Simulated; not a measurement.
## Structures of Cs3Zn: which is lowest?

Plane-wave DFT with scalar-relativistic PAW potentials, cutoff 420 eV, Γ-centred meshes chosen by cell and gap, Gaussian smearing with energies taken to zero width. Every cell was relaxed (cell and atoms) in a run of its own, within the symmetry of its start. Functional: PBE.

Relaxed structures (starts from databases or built by putting these elements on another compound's sites):
A. P6_3/mmc, 8 atoms in the computed cell, a = 12.164 Å, c = 5.551 Å; sites (symmetry × multiplicity) Cs mm2 × 6, Zn -6m2 × 2; start: built
B. Fm-3m, 4 atoms in the computed cell, a = 10.760 Å; sites (symmetry × multiplicity) Cs -43m × 8 + m-3m × 4, Zn m-3m × 4; start: built

Problem. Rank them by energy. Could pressure change the order?

Solution.
```tsv
structure	group	E − E(lowest) (meV/atom)	V (Å³/atom)	gap on mesh (eV)
A	P6_3/mmc	0.0	88.91	0.00
B	Fm-3m	46	77.87	0.00
```

A is lowest, 46 meV/atom under B. B is denser by 11.04 Å³/atom, so pressure favours it: ΔE/ΔV, with ΔE in eV and 1 eV/Å³ = 160.2 GPa, gives about 0.7 GPa for equal enthalpy if both cells were rigid, a rough figure since the two compress differently. Other structures may lie lower than all of these, and vibrations aren't counted.

Spin-orbit coupling is left out, which matters for the bands of heavy elements.

Cost: of two timed runs behind this (PBE cell relaxation; inputs of 4 to 8 atoms), the shorter needed 35 s of wall time and the longer 4.1 min, on one thread of Arm Neoverse V1 or Arm Neoverse V2. Launch command: `dft run input.yaml --threads 1 --pin off --max-ram 2560MiB --backend cpu --events-out ev --progress --plain --runs-dir out`. The hosts were shared, and the program was a development build.
